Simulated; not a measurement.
Structure: a free-standing Janus 2H monolayer of SnFBr, at its r2SCAN minimum. The sheet's in-plane cell has a = 3.874 Å, b = 3.874 Å (γ = 120.0°), and its outermost atoms lie 3.04 Å apart along the normal. Sn is surrounded by 3 F at 2.47 Å and 3 Br at 2.99 Å; F is surrounded by 3 Sn at 2.47 Å and 1 Br at 3.04 Å; Br is surrounded by 3 Sn at 2.99 Å and 1 F at 3.04 Å.

```xyz
3
Lattice="3.8742 0.0000 0.0000 -1.9371 3.3552 0.0000 0.0000 0.0000 29.4763" Properties=species:S:1:pos:R:3 pbc="T T F"
Sn    0.0000    2.2368    9.3103
F     1.9371    1.1184   10.3630
Br    1.9371    1.1184    7.3267
```
Two periodic directions, a and b.

The questions ask for values computed with an electronic-structure code on this geometry. The cell comes from a prototype generator: it can be a known phase or a hypothetical one. No magnetic order is allowed.

Given (12×12×1 mesh): The PBE gap is indirect, 2.63 eV (K–Γ (0.20 of the way from K) to M), below the direct gap of 2.89 eV at M–K (0.20 of the way from M).

(1) How does the gap change from PBE to LDA (12×12×1)?

(2) What does PBE+SOC give for the gap (12×12×1 mesh)?

(3) Order these levels by the gap that they give, smallest first.
A. PBE0
B. PBE
C. Hartree-Fock
D. r2SCAN0
E. r2SCAN
F. LDA
G. HSE06

(4) What do these levels agree on?

Results:

(1) The LDA gap is indirect, 2.57 eV (K–Γ (0.25 of the way from K) to M), below the direct gap of 2.84 eV at M–K (0.20 of the way from M). The gap differs by -0.06 eV from PBE's.

(2) PBE+SOC gives an indirect gap of 2.54 eV, from K–Γ (0.22 of the way from K) to M; the least direct gap is 2.79 eV at k = (0.083, 0.417, 0). The gap differs by -0.09 eV from PBE's.

(3) F (2.57 eV), B (2.63 eV), E (2.86 eV), G (3.42 eV), A (4.13 eV), D (4.29 eV), C (8.96 eV).

(4) r2SCAN covers 28 % of the step from PBE to HSE06, while HSE06 needs about 14 times r2SCAN's rough cost (on a coarser mesh). For gaps to 0.1 eV, spin-orbit coupling (up to 0.10 eV here) has to be included. All these functionals give a gap of the same kind, indirect.

Only the levels marked +SOC include spin-orbit coupling.

Coordinates of k points refer to the reciprocal vectors of the primitive cell of the runs.

For some runs the program warns that the potential is rough where the density is thin, which bears on empty states near the vacuum.

Run times: 10 timed runs behind this (inputs of 3 atoms) needed 6.4 s to 5.4 min of wall time each (median 56 s), on 4 threads of Arm Neoverse V1. Of these: LDA single point, 6.4 s; PBE band structure, 7.5 s; PBE relaxation, 53 s; r2SCAN relaxation, 59 s; HSE06 single point, 3.3 min; r2SCAN0 single point, 5.4 min. Launch command: `dft run input.yaml --threads 4 --pin off --max-ram 5529MiB --backend cpu --events-out ev --progress --plain --runs-dir out`. Each time covers all that its run computed. The hosts were shared, and the program was a development build.
